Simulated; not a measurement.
Space group P4/mmm (No. 123). a = 3.637 Å, b = 3.637 Å, c = 10.115 Å, α = 90.00°, β = 90.00°, γ = 90.00°
```tsv
atom	site	symmetry	x	y	z
Mg	2g	4mm	0.0000	0.0000	0.7580
Mg	1d	4/mmm	0.5000	0.5000	0.5000
Ni	1c	4/mmm	0.5000	0.5000	0.0000
S	1a	4/mmm	0.0000	0.0000	0.0000
S	2h	4mm	0.5000	0.5000	0.2336
S	1b	4/mmm	0.0000	0.0000	0.5000
```

Equation of state of this Mg₃NiS₄ structure (not necessarily the ground state), with shape and atoms relaxed at each volume where symmetry leaves them free. It has no gap at any of these volumes. Computed with DFT PBE, scalar-relativistic, plane waves, PAW.

Cutoff 420 eV; k points 10×10×4 on the computed 8-atom cell (Γ-centred); Gaussian smearing, width 0.10 eV; no spin polarisation.

```csv
V (Å³/atom),E − E(largest V) (meV/atom),P (GPa)
14.718,40.27,13.49
15.220,4.85,9.26
15.722,-18.35,5.67
16.224,-31.15,2.61
16.725,-35.11,0.00
17.227,-31.55,-2.21
17.729,-21.58,-4.09
18.398,0.00,-6.15
```

Fit a third-order Birch–Murnaghan equation, E = E0 + (9V0B0/16)·[(x − 1)³B0' + (x − 1)²(6 − 4x)] with x = (V0/V)^(2/3), to E(V).

V0 = 16.73 Å³/atom, B0 = 80 GPa, B0' = 4.4.

Spin polarisation was left out, and a magnetic state may lie lower.

The cell was found from a structure generator's guess, not taken from experiment.

One of the runs behind this, the PBE cell relaxation (8 atoms in its input), took 32 s of wall time on one thread of AMD EPYC 9R45 (Zen 5), with a peak memory of 0.6 GiB. The command was `dft run input.yaml --threads 1 --pin off --max-ram 2560MiB --backend cpu --events-out ev --progress --plain --runs-dir out`. The host was shared with other jobs. The program was a development build.
